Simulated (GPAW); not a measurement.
RuN in GPAW: the effect of functional

Crystal: RuN.

```xyz
2
Lattice="0.0000 2.4474 2.4474 2.4474 0.0000 2.4474 2.4474 2.4474 0.0000" Properties=species:S:1:pos:R:3 pbc="T T T"
Ru    0.0000    0.0000    0.0000
N     1.2237    1.2237    1.2237
```

The cell comes from a database or a generator and needn't be the stable form of this composition.

Alike in all runs:

- Program: GPAW 26.7.0
- Task: phonons
- Cutoff: 680 eV
- Basis: pw
- k mesh: 9 × 9 × 9
- Occupations: fermi-dirac, width 0.05 eV
- Spin: no spin polarisation

Each run relaxes the cell or the atoms first.

**Question.** One run gave: relaxed volume 11.95 Å³/atom; highest phonon frequency 554 cm⁻¹. Which functional did it use?
A. RPBE
B. PBE
C. WC
D. AM05
E. LDA

**Answer.** A.

| functional | potentials or basis | relaxed volume (Å³/atom) | highest phonon frequency (cm⁻¹) |
| --- | --- | --- | --- |
| LDA | the program's PAW data sets (release 1.2.1) made for this functional | 11.03 | 600 |
| PBEsol | PAW data sets generated in the run's folder for this functional | 11.32 | 590 |
| PBE | GPAW PAW data sets (gpaw-data 1.2.1) | 11.71 | 566 |
| RPBE | the program's PAW data sets (release 1.2.1) made for this functional | 11.95 | 554 |
| AM05 | PAW data sets generated in the run's folder for this functional | 11.29 | 594 |
| WC | PAW data sets generated in the run's folder for this functional | 11.36 | 585 |

Caveats: the cutoff is short for stress and forces, so pressures can be off by a GPa or more; the volume moved by over 15 % at a fixed basis, so the end points are rough.

Wall-clock times: LDA phonon run, 3.5 min; WC phonon run, 3.5 min; AM05 phonon run, 3.6 min; PBE phonon run, 3.6 min; RPBE phonon run, 3.6 min; PBEsol phonon run, 3.7 min. They ran on one thread of Arm Neoverse V2. This isn't a like-for-like benchmark. The hosts were shared, so the times are rough.
